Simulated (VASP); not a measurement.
A VASP 6.6.1 single-point calculation on GeSe

INCAR

```
LWAVE = .FALSE.
NSW = 0
NBANDS = 17
LREAL = .FALSE.
LCHARG = .FALSE.
IBRION = -1
NELM = 61
ENCUT = 520
SIGMA = 0.02
ISMEAR = -1
PREC = Accurate
GGA = PE
ISIF = 2
LASPH = .FALSE.
EDIFF = 1E-7
```

KPOINTS

```
KPOINTS created by Atomic Simulation Environment
0
Gamma
8 8 8
0 0 0
```

POSCAR

```
Ge Se
 1.0000000000000000
     0.0000000000000000    2.8108905653999998    2.8389994711000002
     2.8108905653999998    0.0000000000000000    2.8389994711000002
     2.8108905653999998    2.8108905653999998    0.0000000000000000
 Ge  Se
   1   1
Cartesian
  0.0000000000000000  0.0000000000000000  0.0000000000000000
  2.8108905653999998  2.8108905653999998  2.8389994711000002
```

The recommended PBE PAW datasets give the neutral cell 20 valence electrons.

Command

```
mpirun -np 1 vasp_std
```

Question: How does this run end, and what does it give?

Answer: It converged. Results: gap between bands v and c on the k mesh 0.10 eV; least direct gap on the k mesh 0.10 eV; pressure 0.7 GPa. Band v is the last that the valence electrons fill when counted band by band, and c is the next.

OSZICAR

```
N       E                     dE             d eps       ncg     rms          rms(c)
DAV:   1     0.117580338569E+03    0.11758E+03   -0.10182E+04  2181   0.245E+03
DAV:   2     0.602257033719E+01   -0.11156E+03   -0.10728E+03  2231   0.453E+02
DAV:   3    -0.816278001765E+01   -0.14185E+02   -0.14100E+02  2338   0.101E+02
DAV:   4    -0.853421018102E+01   -0.37143E+00   -0.37119E+00  2498   0.163E+01
DAV:   5    -0.853896470515E+01   -0.47545E-02   -0.47543E-02  2407   0.221E+00    0.305E+00
DAV:   6    -0.844121092260E+01    0.97754E-01   -0.25637E-01  2951   0.323E+00    0.185E+00
DAV:   7    -0.844265792685E+01   -0.14470E-02   -0.44456E-02  2304   0.103E+00    0.891E-01
DAV:   8    -0.844461484423E+01   -0.19569E-02   -0.56683E-03  2681   0.867E-01    0.108E-01
DAV:   9    -0.844451401108E+01    0.10083E-03   -0.78084E-04  2824   0.349E-01    0.371E-02
DAV:  10    -0.844455250168E+01   -0.38491E-04   -0.95211E-05  2415   0.689E-02    0.121E-02
DAV:  11    -0.844455408713E+01   -0.15854E-05   -0.20478E-05  2852   0.636E-02    0.229E-03
DAV:  12    -0.844455416221E+01   -0.75083E-07   -0.13839E-06  2614   0.122E-02    0.163E-03
DAV:  13    -0.844455395450E+01    0.20771E-06   -0.11141E-07  2009   0.481E-03    0.529E-04
DAV:  14    -0.844455390159E+01    0.52911E-07   -0.27228E-08  1280   0.103E-03
   1 F= -.84445539E+01 E0= -.84444718E+01  d E =-.164233E-03
```

On sound settings PBE gives a gap of 0.10 eV on its mesh and a pressure of 0.7 GPa for the intended cell.

Time and hardware: the VASP run behind this (2 atoms in its input) needed 50 s of wall time on one MPI rank of Intel Xeon Platinum 8488C. The host was shared, so the time is rough.
